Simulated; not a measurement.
**NiP (zincblende): a single-point run**

Wanted: a converged single-point run for NiP (zincblende), and a check of what comes out. The structure is shown as the input types it.

Program: an electronic-structure code. Level of theory: DFT r2SCAN, scalar-relativistic, plane waves, PAW. These are calculated values, not measurements.

1 further run of the same task is left out (it didn't finish). Runs told in other sessions of the task aren't counted.

**1. The starting structure**

The structure is cubic, space group F-43m (No. 216). The conventional cell has a = 4.997 Å, b = 4.997 Å, c = 4.997 Å, α = 90.00°, β = 90.00°, γ = 90.00°. Ni (site symmetry -43m) has 4 P at 2.16 Å in its first shell of neighbours. Around P (site symmetry -43m) lie 4 Ni at 2.16 Å.

Structure file:

```cif
data_structure
_symmetry_space_group_name_H-M 'P 1'
_symmetry_Int_Tables_number 1
_cell_length_a 3.5337
_cell_length_b 3.5337
_cell_length_c 3.5337
_cell_angle_alpha 60.000
_cell_angle_beta 60.000
_cell_angle_gamma 60.000
_cell_volume 31.20
loop_
_atom_site_label
_atom_site_type_symbol
_atom_site_fract_x
_atom_site_fract_y
_atom_site_fract_z
_atom_site_occupancy
Ni1 Ni 0.00000 0.00000 0.00000 1
P1 P 0.25000 0.25000 0.25000 1
```

**2. The run**

The input, input.yaml:

```yaml
crystal:
  lattice:
    - [0.0, 2.4987060124, 2.4987060124]
    - [2.4987060124, 0.0, 2.4987060124]
    - [2.4987060124, 2.4987060124, 0.0]
  atoms:
    - { symbol: Ni, position: [0.0, 0.0, 0.0], spin: 0.8 }
    - { symbol: P, position: [0.25, 0.25, 0.25] }
basis:
  ecutwfc: 500
  ecutrho_ratio: 4
kpoints:
  mp_grid: { grid: [12, 12, 12] }
hamiltonian:
  xc: r2scan
scf:
  occupations: { method: gaussian, width: 0.05 }
  convergence: { dr2_threshold: 1.0e-20 }
  max_iter: 80
output:
  forces: true
  stress: true
magnetization:
  spin_polarized: true
```

Launch:

```
> dft run input.yaml --threads 2 --pin off --max-ram 2662MiB --backend cpu --events-out ev --progress --plain --runs-dir out
```

**Question.** How will this run end, and is anything wrong with its input?

This run ends as converged, with warnings (seeded moment not kept, stability check not made). Its log warns: «the starting moments were not kept: the SCF closed with an absolute magnetisation of 1.1e-11 μB, where they sum to 0.8 μB in size (1 site) ...»

In the input, scf.convergence.dr2_threshold is 1.0e-20. What could go wrong: threshold needlessly tight. Once met, so tight a threshold does no harm; it costs cycles.

To check: delete scf.convergence.dr2_threshold (the default then holds).

Of two timed runs behind this (inputs of 2 atoms), the shorter took 22 s of wall time and the longer 34 s, on 2 threads of Arm Neoverse V2. Among them: r2SCAN single point, 22 s. The hosts were shared with other jobs. The program was a development build.
